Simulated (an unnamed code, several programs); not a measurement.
NaCl, CsCl type, relaxed with r2SCAN in the unnamed code (plane waves, PAW): space group Pm-3m (No. 221), cubic; conventional cell a = 3.460 Å, 20.70 Å³ an atom. Na is surrounded by 8 Cl at 3.00 Å; Cl is surrounded by 8 Na at 3.00 Å. The cell was then scaled with its shape and fractional coordinates held. No spin polarisation. The prototype was imposed, so other structures may be more stable.

```csv
V (Å³/atom),E (meV/atom)
19.461,8.00
20.082,1.95
20.703,0.00
21.945,5.91
```

Q: Pass a cubic E = c₀ + c₁u + c₂u² + c₃u³, with u = V − 20.548 Å³, through these points.

A: c₀ = 0.14, c₁ = -1.602, c₂ = 4.710, c₃ = -0.4332 (meV and Å³).

Q: Where is the minimum, and what bulk modulus follows?

A: dE/du = 0 at u = +0.174, so V₀ = 20.72 Å³. B = V₀ d²E/dV² = 20.72 × (2c₂ + 6c₃u) = 20.72 × 8.967 = 186 meV/Å³, and 1 meV/Å³ is 0.16022 GPa: 30 GPa. A third-order Birch-Murnaghan fit to all five points gives 20.73 Å³ and 29 GPa.

Q: Predict the energy and the pressure at the withheld volume, 21.324 Å³.

A: With u = +0.776: E ≈ 1.53 meV and P = −dE/dV ≈ -0.79 GPa. The run gives 1.50 meV and, from its stress, -0.78 GPa.

Time and hardware: 5 of the runs behind this (r2SCAN single point; inputs of 2 atoms) took 1.3 to 1.4 s of wall time each (median 1.3 s), on 2 threads of Arm Neoverse V1. The hosts were shared, and the unnamed code was a development build.
